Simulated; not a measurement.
The system is GaF.

```
Ga F
1.0
     0.00000    2.57696    2.57696
     2.57696    0.00000    2.57696
     2.57696    2.57696    0.00000
Ga F
1 1
Direct
  0.25000 0.25000 0.25000
  0.00000 0.00000 0.00000
```

The cell was built by a generator and needn't be a form met in nature.

```yaml
Program: an electronic-structure code
Task: relaxation of cell and atoms
Functional: LDA
Potentials_or_basis: built-in PAW
Cutoff: "420 eV (not typed: the program's choice for these potentials)"
k_mesh: 9 × 9 × 9
Occupations: fermi-dirac, width 0.05 eV
Spin: no spin polarisation
```

At the start: volume 17.11 Å³/atom.

Task: How do energy, volume and symmetry change on relaxing?

Result: It ends after 8 steps and the volume is 20.09 Å³/atom (+17.4 %); space group F-43m (No. 216, to 0.05 Å).

Step by step:
```tsv
step	energy change (eV)	largest force (eV/Å)	volume (Å³)
1	0.0000	0.0000	34.23
2	-0.0921	0.0000	37.27
3	-0.1016	0.0000	38.89
4	-0.1013	0.0000	39.02
5	-0.1309	0.0000	39.02
6	-0.1323	0.0000	39.85
7	-0.1315	0.0000	40.18
8	-0.1352	0.0000	40.18
```

Final structure:
```
Ga F
1.0
     0.00000    2.71844    2.71844
     2.71844    0.00000    2.71844
     2.71844    2.71844    0.00000
Ga F
1 1
Direct
  0.25000 0.25000 0.25000
  0.00000 0.00000 0.00000
```

Caveat: the volume moved by over 15 %; the plane-wave basis is chosen anew once the cell has moved, so the energies of steps on either side of that aren't comparable; the pressure holds a Pulay correction of +0.4 GPa for the finite cutoff; the PAW data sets come from PBE, with cores solved anew for the run's functional, which leaves a small shift of forces and pressure.

A run of the LDA cell relaxation behind this (2 atoms in its input) took 7.4 s (wall time) on 2 threads of Arm Neoverse V2, with a peak memory of 0.3 GiB. Command: `dft run input.yaml --threads 2 --pin off --max-ram 5632MiB --backend cpu --events-out ev --progress --plain --runs-dir out`. The host was shared, so the time is rough. The program was a development build.
